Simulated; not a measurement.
# ThSi2 (AlB2 type): a single-point run

Wanted: a converged single-point run for ThSi2 (AlB2 type), and a check of what comes out. The structure is shown as the input types it.

Method: DFT PBE, spin-orbit coupling, plane waves, PAW.

2 further runs of the same task are left out: 1 that didn't finish, 1 set aside as unsound or not needed.

## (1) The system as given

The structure is hexagonal, space group P6/mmm (No. 191). Conventional cell: a = 4.126 Å, b = 4.126 Å, c = 4.153 Å, α = 90.00°, β = 90.00°, γ = 120.00°. Th (site symmetry 6/mmm) has 12 Si at 3.16 Å as nearest neighbours. Si (site symmetry -6m2) has 3 Si at 2.38 Å and 6 Th at 3.16 Å as nearest neighbours.

Coordinates:

```cif
data_structure
_symmetry_space_group_name_H-M 'P6/mmm'
_symmetry_Int_Tables_number 191
_cell_length_a 4.1262
_cell_length_b 4.1262
_cell_length_c 4.1532
_cell_angle_alpha 90.000
_cell_angle_beta 90.000
_cell_angle_gamma 120.000
_cell_volume 61.24
loop_
_atom_site_label
_atom_site_type_symbol
_atom_site_symmetry_multiplicity
_atom_site_Wyckoff_symbol
_atom_site_fract_x
_atom_site_fract_y
_atom_site_fract_z
_atom_site_occupancy
Th1 Th 1 a 0.00000 0.00000 0.00000 1
Si1 Si 2 d 0.33333 0.66667 0.50000 1
```

## (2) The run

input.yaml reads:

```yaml
crystal:
  lattice:
    - [4.126237094191, 0.0, 0.0]
    - [-2.063118547096, 3.573426145607, 0.0]
    - [0.0, 0.0, 4.1532128944]
  atoms:
    - { symbol: Th, position: [0.0, 0.0, 0.0] }
    - { symbol: Si, position: [0.3333333333333, 0.6666666666667, 0.5] }
    - { symbol: Si, position: [0.6666666666667, 0.3333333333333, 0.5] }
basis:
  ecutwfc: 420
  ecutrho_ratio: 4
kpoints:
  mp_grid: { grid: [10, 10, 8] }
hamiltonian:
  xc: pbe
scf:
  occupations: { method: gaussian, width: 0.05 }
  mixing: { algorithm: anderson, beta: 0.005, ndim: 1 }
  max_iter: 60
output:
  forces: true
  stress: true
magnetization:
  noncollinear: true
  spin_orbit: true
```

Started as:

```bash
> dft run input.yaml --threads 4 --pin off --max-ram 8192MiB --backend cpu --events-out ev --progress --plain --runs-dir out
```

**Question.** How will this run end, and is anything wrong with its input?

This run ends as converged. Convergence says nothing about whether the input makes sense.

In the input, scf.mixing.algorithm is anderson; scf.mixing.beta is 0.005; scf.mixing.ndim is 1. What could go wrong: mixing too weak. The residual crept for many cycles and then fell at once, which so weak a step can't do by itself: the program changed its mixing. Several mixing settings were changed at once, so this run can't tell how much each is to blame.

To check: delete scf.mixing.algorithm, scf.mixing.beta and scf.mixing.ndim (the default then holds).

Of two timed runs behind this (inputs of 3 atoms), the shorter needed 46 s of wall time and the longer 52 s, on 4 threads of Arm Neoverse V2. The hosts were shared, and the program was a development build.
